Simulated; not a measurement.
Computed with an electronic-structure code, DFT PBE, scalar-relativistic, plane waves, PAW. All cells share a 420 eV cutoff and Γ-centred k meshes spaced at most about 0.3 Å⁻¹ (about 0.25 or finer for metals, 2π included). No spin polarisation.

Each guess is relaxed in cell and atoms at zero pressure, on a coarse mesh first where it starts far from rest and then on a converged one. The steps can't lower the symmetry of the start, but it can rise. Energies are static (0 K, no zero-point motion).

Two unrelaxed guesses for Ta₃Sb₄:

A.

```
Ta Sb
1.0
     4.32950    0.00000    0.00000
    -2.16475    3.74945    0.00000
     0.00000    0.00000   13.42144
Ta Sb
3 4
Direct
  0.00000 0.00000 0.75000
  0.00000 0.00000 0.25000
  0.00000 0.00000 0.00000
  0.33333 0.66667 0.87500
  0.33333 0.66667 0.37500
  0.66667 0.33333 0.12500
  0.66667 0.33333 0.62500
```

B.

```
Ta Sb
1.0
     6.60315    0.00000    0.00000
     0.00000    6.60315    0.00000
     0.00000    0.00000    6.60315
Ta Sb
3 4
Direct
  0.00000 0.00000 0.50000
  0.00000 0.50000 0.00000
  0.50000 0.00000 0.00000
  0.25000 0.25000 0.25000
  0.25000 0.75000 0.75000
  0.75000 0.25000 0.75000
  0.75000 0.75000 0.25000
```

Question: Which guess leads to the lower structure, and by how much?

Answer: A ends lower, by 0.79 eV/atom. A: P-3m1 at 31.1 Å³/atom → P-3m1 at 22.2 Å³/atom; B: P-43m at 41.1 Å³/atom → P-43m at 30.0 Å³/atom. Counting Sb atoms around Ta (those within 1.25 times the shortest such distance or 1.15 times the sum of covalent radii, 1.27 where that leaves under three), the end of A has Ta 6 and the end of B has Ta 4. End of A. Conventional cell: a = 3.544 Å, c = 14.318 Å. Ta on a site of symmetry 3m is surrounded by 6 Sb at 2.82–2.83 Å; around Ta on a site of symmetry -3m lie 6 Sb at 2.83 Å; around Sb on its first site lie 6 Ta at 2.83 Å; 1 more site not described. End of B. Conventional cell: a = 5.943 Å. Around Ta lie 4 Sb at 2.71 Å; Sb has 3 Ta at 2.71 Å.

Ends held by symmetry can be saddle points. Even the lowest of the cells shown lies +0.12 eV/atom against the elements. Spin–orbit coupling, which can matter for Sb and Ta, is left out. Some types were kept out of the candidates beforehand, so the set may lack a known form.
